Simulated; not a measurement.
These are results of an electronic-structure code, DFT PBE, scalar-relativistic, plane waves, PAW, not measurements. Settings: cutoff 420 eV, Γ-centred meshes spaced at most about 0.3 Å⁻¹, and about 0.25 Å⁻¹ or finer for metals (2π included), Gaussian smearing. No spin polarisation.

Temperature and zero-point effects are left out.

Question: Order these relaxed structures of Ta₂Ru₃ by energy, lowest first, with the energy over the lowest of them.
A.

```xyz
5
Lattice="-1.3931 1.3931 10.0985 1.3931 -1.3931 10.0985 1.3931 1.3931 -10.0985" Properties=species:S:1:pos:R:3 pbc="T T T"
Ta    0.0000    0.0000   16.3232
Ta    0.0000    0.0000    3.8739
Ru    0.0000    0.0000   11.8869
Ru    0.0000    0.0000    0.0000
Ru    0.0000    0.0000    8.3101
```

B.

```xyz
10
Lattice="2.7982 0.0000 0.0000 -1.3991 2.4234 0.0000 0.0000 0.0000 23.1003" Properties=species:S:1:pos:R:3 pbc="T T T"
Ta    0.0000    1.6156    1.3113
Ta    0.0000    1.6156   10.2389
Ta    1.3991    0.8078   12.8614
Ta    1.3991    0.8078   21.7890
Ru    0.0000    1.6156    5.7751
Ru    0.0000    1.6156   15.2360
Ru    0.0000    1.6156   19.4145
Ru    1.3991    0.8078    3.6858
Ru    1.3991    0.8078    7.8643
Ru    1.3991    0.8078   17.3252
```

C.

```xyz
5
Lattice="1.4015 0.8092 11.5406 -1.4015 0.8092 11.5406 0.0000 -1.6183 11.5406" Properties=species:S:1:pos:R:3 pbc="T T T"
Ta    0.0000    0.0000    7.0760
Ta    0.0000    0.0000   27.5460
Ru    0.0000    0.0000   13.6860
Ru    0.0000    0.0000    0.0000
Ru    0.0000    0.0000   20.9360
```

Answer: A (0 meV/atom), B (38 meV/atom), C (104 meV/atom). Forms: A I4/mmm; B P6_3/mmc; C R-3m. Counting all near atoms (those within 1.25 times the shortest distance at each site): A has Ta 12, Ru 12; B has Ta 12, Ru 12; C has Ta 12, Ru 12. All come from invented guesses. The lowest form computed isn't among them: it has Ta and Ru ordered on hcp sites, space group P-6m2 (No. 187), 15.6 Å³/atom and lies 17 meV/atom below the best shown. Even the lowest of the cells shown lies +0.06 eV/atom against the elements.

Spin–orbit coupling, which can matter for Ta, is left out. Cells relaxed within their symmetry can be saddle points. Some candidate types were left out of the draw beforehand, so a known form may be missing.
